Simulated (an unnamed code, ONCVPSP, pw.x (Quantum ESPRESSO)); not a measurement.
## Equation-of-state test of one ONCV potential (Zr)

ONCVPSP 4.0.1.1 (patched build) input, shortened (lines: element, Z, core and valence counts, functional; n l f; lmax; l rc ep ncon nbas qcut; lloc lpopt rc5 dvloc0; l nproj debl; icmod fcfact rcfact), PBE, scalar-relativistic:

```
  Zr 40.00    6    4        4      upf
    1    0    2.00
    2    0    2.00
    2    1    6.00
    3    0    2.00
    3    1    6.00
    3    2   10.00
    4    0    2.00
    4    1    6.00
    4    2    2.00
    5    0    2.00
    2
    0    2.40    0.00    4    7    5.50
    1    1.80    0.00    4    8    7.40
    2    2.95    0.00    4    9    5.50
    4    5    1.50    6.00
    0    2    0.80
    1    3    0.80
    2    1    3.80
    0    0.00    0.00
```

In the p channel the program set the typed energies aside and used -1.193, 0.250, 1.050 Ha.

Crystal test: fcc Zr in pw.x 7.5, no spin, 13³ k-points, Fermi–Dirac smearing 0.01 Ry, cutoffs 50/200 Ry. The reference is all-electron LAPW (unnamed code) with the same functional, mesh and smearing; V0 and B0 come from Birch–Murnaghan fits to the pressures at five volumes. Errors are pseudo minus all-electron; Δ is the rms difference of the E(V) curves that follow from these fits, minima aligned, over ±6 % about the mean V0. Mesh and smearing are coarse, so the numbers serve the comparison and aren't converged zero-temperature values; the lattice is a test structure that the element need not adopt.

All-electron: a0 = 4.534 Å (V0 = 23.31 Å³/atom), B0 = 89.0 GPa.

Task: How far does the potential miss the all-electron equation of state?

Result: mean pressure error (GPa): +0.49; a0 (Å): 4.543; a0 error (%): +0.18; B0 error (%): -0.4; Δ (meV/atom): 2.4.

| V (Å³/atom) | P all-electron (GPa) | P pseudo (GPa) |
| --- | --- | --- |
| 22.068 | 5.32 | 5.86 |
| 22.648 | 2.68 | 3.19 |
| 23.229 | 0.31 | 0.79 |
| 23.810 | -1.83 | -1.37 |
| 24.390 | -3.75 | -3.32 |

Task: At the middle volume, how do free energy and pressure move when the wave cutoff is lowered (ecutrho kept at four times it)?

Result:

| cutoff (Ry) | shift of F (meV/atom) | shift of P (GPa) |
| --- | --- | --- |
| 22 | +414.3 | -1.08 |
| 30 | +222.2 | -4.23 |
| 40 | +30.0 | -1.36 |

The run at the middle volume (84 k-points, 6 iterations) took about 19 s on one core of a shared host (Neoverse-N1, 64 threads, 124 GiB, load 47).
